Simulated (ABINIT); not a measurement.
# MgSe (Pmmm) in ABINIT: reference runs

Reference runs on MgSe: the cell as given and a disturbed copy.

All numbers are computed with ABINIT 10.8.3 (patched build); they aren't measurements. Logs are shortened: lines on timing, memory, paths and dates and some standing lists are left out, and cuts for length are marked. The log counts tension as positive stress, the text compression.

## 1. The structure

Symmetry: Pmmm, No. 47, orthorhombic system. Conventional cell: a = 3.054 Å, b = 3.112 Å, c = 4.877 Å, α = 90.00°, β = 90.00°, γ = 90.00°. Around Mg (site symmetry mmm) lie 4 Se at 2.89 Å and 4 Mg at 3.05 to 3.11 Å. Around Se (site symmetry mmm) lie 4 Mg at 2.89 Å and 4 Se at 3.05 to 3.11 Å.

The cell was built by a generator and needn't be a form met in nature.

## 2. Single point, PBE

Input file run.abi:

```
# Pseudopotentials
pp_dirpath "./"
pseudos "Mg.GGA_PBE-JTH.xml, Se.GGA_PBE-JTH.xml"

# Structure
structure "poscar:POSCAR"
natom 2
chkprim 0
chksymtnons 0
tolsym 1.0e-6

# Plane-wave basis
ecut 19.0
pawecutdg 38.0
pawxcdev 0

# k points
kptopt 1
ngkpt 9 9 6
nshiftk 1
shiftk 0.0 0.0 0.0

# Exchange and correlation
ixc 11

# Bands and occupations
nband 12
occopt 3
tsmear 0.05 eV

# SCF cycle
nstep 100
tolvrs 1.0e-9

# Output
iomode 3
prtwf 0
prtden 0
prteig 0
prtebands 0
enunit 2
```

Input file POSCAR:

```
MgSe
1.0
    3.0541022600      0.0000000000      0.0000000000
    0.0000000000      3.1121116000      0.0000000000
    0.0000000000      0.0000000000      4.8771131200
Mg Se
1 1
Direct
    0.0000000000      0.0000000000      0.0000000000  Mg
    0.0000000000      0.5000000000      0.5000000000  Se
```

Potentials or basis: JTH PAW PBE v2.0.

Run with:

```console
$ abinit run.abi > log 2>&1
```

run.abo:

```text
.Version 10.8.3 of ABINIT
 Symmetries : space group Pm m m (# 47); Bravais oP (primitive ortho.)
================================================================================
 Values of the parameters that define the memory need of the present run
     intxc =       0    ionmov =       0      iscf =      17    lmnmax =       8
     lnmax =       4     mgfft =      40  mpssoang =       2    mqgrid =    3001
     natom =       2  nloc_mem =       2    nspden =       1   nspinor =       1
    nsppol =       1      nsym =       8    n1xccc =       1    ntypat =       2
    occopt =       3   xclevel =       2
       mpw =        1254          nfft =       23040          nkpt =         100
 PAW method is used; the additional fine FFT grid is defined by:
   mgfftf=        54    nfftf =     69984
================================================================================
================================================================================

--------------------------------------------------------------------------------
------------- Echo of variables that govern the present computation ------------
--------------------------------------------------------------------------------
 -outvars: echo values of preprocessed input variables --------
            acell      1.0000000000E+00  1.0000000000E+00  1.0000000000E+00 Bohr
              amu      2.43050000E+01  7.89600000E+01
          chkprim           0
      chksymtnons           0
             ecut      1.90000000E+01 Hartree
           enunit           2
                       outvar_i_n : Printing only first  50 k-points.
              ixc          11
                       outvar_i_n : Printing only first  50 k-points.
         kptrlatt        9    0    0      0    9    0      0    0    6
          kptrlen      5.19427515E+01
            natom           2
            nband          12
            ngfft          24      24      40
          ngfftdg          36      36      54
             nkpt         100
            nstep         100
             nsym           8
           ntypat           2
                       prtocc : prtvol=0, do not print more k-points.
           occopt           3
        pawecutdg      3.80000000E+01 Hartree
         pawxcdev           0
           prtden           0
        prtebands           0
           prteig           0
            prtwf           0
            rprim      5.7714168319E+00  0.0000000000E+00  0.0000000000E+00
                       0.0000000000E+00  5.8810385973E+00  0.0000000000E+00
                       0.0000000000E+00  0.0000000000E+00  9.2164080819E+00
          spgroup          47
           tolsym      1.00000000E-06
           tolvrs      1.00000000E-09
           tsmear      1.83746611E-03 Hartree
            typat      1  2
           useylm           1
                       outvars : Printing only first  50 k-points.
           xangst      0.0000000000E+00  0.0000000000E+00  0.0000000000E+00
                       0.0000000000E+00  1.5560558000E+00  2.4385565600E+00
            xcart      0.0000000000E+00  0.0000000000E+00  0.0000000000E+00
                       0.0000000000E+00  2.9405192986E+00  4.6082040409E+00
[... 141 lines left out ...]
 frms,max,avg= 0.0000000E+00 0.0000000E+00   0.000E+00  0.000E+00  0.000E+00 h/b

 cartesian forces (eV/Angstrom) at end:
    1     -0.00000000000000    -0.00000000000000    -0.00000000000000
    2     -0.00000000000000    -0.00000000000000    -0.00000000000000
 frms,max,avg= 0.0000000E+00 0.0000000E+00   0.000E+00  0.000E+00  0.000E+00 e/A
 length scales=  1.000000000000  1.000000000000  1.000000000000 bohr
              =  0.529177210544  0.529177210544  0.529177210544 angstroms
 Fermi (or HOMO) energy (hartree) =   0.11265   Average Vxc (hartree)=  -0.33723
 Eigenvalues (hartree) for nkpt= 100  k points:
 kpt#   1, nband= 12, wtk=  0.00206, kpt=  0.0000  0.0000  0.0000 (reduced coord)
  -2.70403   -1.48256   -1.48189   -1.48147   -0.41875   -0.06316   -0.01513    0.12320
   0.14292    0.32276    0.37732    0.42573
      occupation numbers for kpt#   1
   2.00000    2.00000    2.00000    2.00000    2.00000    2.00000    2.00000    0.00641
   0.00000    0.00000    0.00000    0.00000
 prteigrs : prtvol=0 or 1, do not print more k-points.

 Fermi (or HOMO) energy (eV) =   3.06548   Average Vxc (eV)=  -9.17661
 Eigenvalues (   eV  ) for nkpt= 100  k points:
 kpt#   1, nband= 12, wtk=  0.00206, kpt=  0.0000  0.0000  0.0000 (reduced coord)
 -73.58028  -40.34265  -40.32415  -40.31277  -11.39468   -1.71869   -0.41182    3.35247
   3.88908    8.78270   10.26736   11.58474
 prteigrs : prtvol=0 or 1, do not print more k-points.

--- !EnergyTerms
iteration_state     : {dtset: 1, }
comment             : Components of total free energy in Hartree
kinetic             :  6.83093395117218E+00
hartree             :  1.73603778582373E+01
xc                  : -7.50218316442727E+00
Ewald energy        : -3.47925598886833E+01
psp_core            :  2.18882197460152E+00
local_psp           : -5.15015919764226E+01
PAW spherical_terms : -5.74256834494058E+00
internal            : -7.31587695904627E+01
'-kT*entropy'       : -5.09570997759085E-04
total_energy        : -7.31592791614605E+01
total_energy_eV     : -1.99076540274005E+03
...

--- !EnergyTermsDC
iteration_state     : {dtset: 1, }
comment             : '"Double-counting" decomposition of free energy'
band_energy         : -1.50707474066698E+01
Ewald energy        : -3.47925598886833E+01
psp_core            :  2.18882197460152E+00
xc_dc               : -1.97459762156274E+01
PAW spherical_terms : -5.73831552665688E+00
internal            : -7.31587770630358E+01
'-kT*entropy'       : -5.09570997759085E-04
total_energy_dc     : -7.31592866340336E+01
total_energy_dc_eV  : -1.99076560607912E+03
...

--- !EnergyTermsWithPAWCore
iteration_state     : {dtset: 1, }
comment             : 'Components of total free energy, including PAW core contributions'
Total energy        : -2.63043243834356E+03
Total energy DC     : -2.63043244581614E+03
Total energy (eV)   : -7.15777130737243E+04
Total energy DC (eV): -7.15777132770633E+04
...

 Cartesian components of stress tensor (hartree/bohr^3)
  sigma(1 1)= -5.46214704E-05  sigma(3 2)=  0.00000000E+00
  sigma(2 2)= -1.20684947E-04  sigma(3 1)=  0.00000000E+00
  sigma(3 3)=  2.15380077E-04  sigma(2 1)=  0.00000000E+00

-Cartesian components of stress tensor (GPa)         [Pressure= -3.9300E-01 GPa]
- sigma(1 1)= -1.60701914E+00  sigma(3 2)=  0.00000000E+00
- sigma(2 2)= -3.55067373E+00  sigma(3 1)=  0.00000000E+00
- sigma(3 3)=  6.33670063E+00  sigma(2 1)=  0.00000000E+00

== END DATASET(S) ==============================================================
================================================================================

 -outvars: echo values of variables after computation  --------
            acell      1.0000000000E+00  1.0000000000E+00  1.0000000000E+00 Bohr
           etotal     -7.3159286634E+01
            fcart     -0.0000000000E+00 -0.0000000000E+00 -0.0000000000E+00
                      -0.0000000000E+00 -0.0000000000E+00 -0.0000000000E+00
            rprim      5.7714168319E+00  0.0000000000E+00  0.0000000000E+00
                       0.0000000000E+00  5.8810385973E+00  0.0000000000E+00
                       0.0000000000E+00  0.0000000000E+00  9.2164080819E+00
           strten     -5.4621470384E-05 -1.2068494693E-04  2.1538007679E-04
                       0.0000000000E+00  0.0000000000E+00  0.0000000000E+00
           xangst      0.0000000000E+00  0.0000000000E+00  0.0000000000E+00
                       0.0000000000E+00  1.5560558000E+00  2.4385565600E+00
             xred      0.0000000000E+00  0.0000000000E+00  0.0000000000E+00
                       0.0000000000E+00  5.0000000000E-01  5.0000000000E-01
 Calculation completed.
```

Run time: 30 s. Hardware: 1 thread of Arm Neoverse V2, shared host; peak memory 0.13 GiB.

What came out:

```
Free energy                                           : -1990.7656 eV
Pressure                                              : -0.4 GPa
Band gap on the k mesh                                : none (metal or under the smearing width)
Valence electrons inside the program's atomic spheres : Mg 8.20; Se 3.83
```

## 3. Single point, PBE (atoms moved at random, drawn with an rms of 0.05 Å)

Changes to run.abi since step 2:

```diff
@@ -5,4 +5,14 @@
 # Structure
-structure "poscar:POSCAR"
+acell 5.771416828 5.8810385933 9.2164080756
+rprim
+     1.0000000000     0.0000000000     0.0000000000
+     0.0000000000     1.0000000000     0.0000000000
+     0.0000000000     0.0000000000     1.0000000000
+ntypat 2
+znucl 12 34
 natom 2
+typat 1 2
+xred
+    -0.0028790000     0.0044730000    -0.0022340000
+     0.0095390000     0.4876750000     0.4992160000
 chkprim 0
@@ -28,3 +38,3 @@
 occopt 3
-tsmear 0.05 eV
+tsmear 0.00183747
 
@@ -37,5 +47,8 @@
 prtwf 0
-prtden 0
 prteig 0
 prtebands 0
-enunit 2
+enunit 1
+prtden 1
+prtvha 1
+prtvclmb 1
+prtpot 1
```

Potentials or basis: JTH PAW PBE v2.0.

Run with:

```console
$ abinit run.abi > log 2>&1
```

run.abo:

```text
.Version 10.8.3 of ABINIT
 Symmetries : space group P1 (#  1); Bravais aP (primitive triclinic)
================================================================================
 Values of the parameters that define the memory need of the present run
     intxc =       0    ionmov =       0      iscf =      17    lmnmax =       8
     lnmax =       4     mgfft =      40  mpssoang =       2    mqgrid =    3001
     natom =       2  nloc_mem =       2    nspden =       1   nspinor =       1
    nsppol =       1      nsym =       1    n1xccc =       1    ntypat =       2
    occopt =       3   xclevel =       2
       mpw =        1254          nfft =       23040          nkpt =         244
 PAW method is used; the additional fine FFT grid is defined by:
   mgfftf=        54    nfftf =     69984
================================================================================
================================================================================

--------------------------------------------------------------------------------
------------- Echo of variables that govern the present computation ------------
--------------------------------------------------------------------------------
 -outvars: echo values of preprocessed input variables --------
            acell      5.7714168280E+00  5.8810385933E+00  9.2164080756E+00 Bohr
              amu      2.43050000E+01  7.89600000E+01
          chkprim           0
      chksymtnons           0
             ecut      1.90000000E+01 Hartree
           enunit           1
                       outvar_i_n : Printing only first  50 k-points.
              ixc          11
                       outvar_i_n : Printing only first  50 k-points.
         kptrlatt        9    0    0      0    9    0      0    0    6
          kptrlen      5.19427515E+01
[... 208 lines left out ...]
PAW spherical_terms : -5.73837587596373E+00
internal            : -7.31587464471731E+01
'-kT*entropy'       : -5.09999768216529E-04
total_energy_dc     : -7.31592564469413E+01
total_energy_dc_eV  : -1.99076478464650E+03
...

--- !EnergyTermsWithPAWCore
iteration_state     : {dtset: 1, }
comment             : 'Components of total free energy, including PAW core contributions'
Total energy        : -2.63043240980958E+03
Total energy DC     : -2.63043241562904E+03
Total energy (eV)   : -7.15777122972751E+04
Total energy DC (eV): -7.15777124556307E+04
...

 Cartesian components of stress tensor (hartree/bohr^3)
  sigma(1 1)= -5.54185037E-05  sigma(3 2)=  5.41183802E-07
  sigma(2 2)= -1.20601194E-04  sigma(3 1)= -7.16704708E-08
  sigma(3 3)=  2.13418544E-04  sigma(2 1)=  2.61292302E-08

-Cartesian components of stress tensor (GPa)         [Pressure= -3.6677E-01 GPa]
- sigma(1 1)= -1.63046867E+00  sigma(3 2)=  1.59221772E-02
- sigma(2 2)= -3.54820963E+00  sigma(3 1)= -2.10861805E-03
- sigma(3 3)=  6.27899034E+00  sigma(2 1)=  7.68748493E-04

== END DATASET(S) ==============================================================
================================================================================

 -outvars: echo values of variables after computation  --------
            acell      5.7714168280E+00  5.8810385933E+00  9.2164080756E+00 Bohr
           etotal     -7.3159256447E+01
            fcart     -7.3706534537E-05 -5.4898729157E-04  2.3743026766E-04
                       7.3706534537E-05  5.4898729157E-04 -2.3743026766E-04
           strten     -5.5418503674E-05 -1.2060119400E-04  2.1341854376E-04
                       5.4118380176E-07 -7.1670470825E-08  2.6129230171E-08
           xangst     -8.7927604006E-03  1.3920475177E-02 -1.0895470703E-02
                       2.9133081438E-02  1.5176990235E+00  2.4347329017E+00
             xred     -2.8790000000E-03  4.4730000000E-03 -2.2340000000E-03
                       9.5390000000E-03  4.8767500000E-01  4.9921600000E-01
 Calculation completed.
```

Wall time 71 s (1 thread of Arm Neoverse V2, shared host); peak memory 0.18 GiB.

Results:

| Property | Result |
| --- | --- |
| Free energy | -1990.7648 eV |
| Pressure | -0.4 GPa |
| Largest force | 0.031 eV/Å |
| Band gap on the k mesh | none (metal or under the smearing width) |
| Valence electrons inside the program's atomic spheres | Mg 8.20; Se 3.82 |

Forces on the atoms (eV/Å):
```
Mg  -0.004 -0.028  0.012
Se   0.004  0.028 -0.012
```

Levels at points of the mesh, in eV from the Fermi level:
| k point | band 5 | band 6 | band 7 | band 8 | band 9 | band 10 | band 11 | band 12 |
| --- | --- | --- | --- | --- | --- | --- | --- | --- |
| (0.00, 0.00, 0.00) | -14.46 | -4.78 | -3.48 | 0.29 | 0.82 | 5.72 | 7.20 | 8.52 |
| (0.00, 0.00, 0.50) | -14.34 | -6.89 | 0.34 | 0.89 | 1.22 | 3.65 | 7.39 | 7.79 |
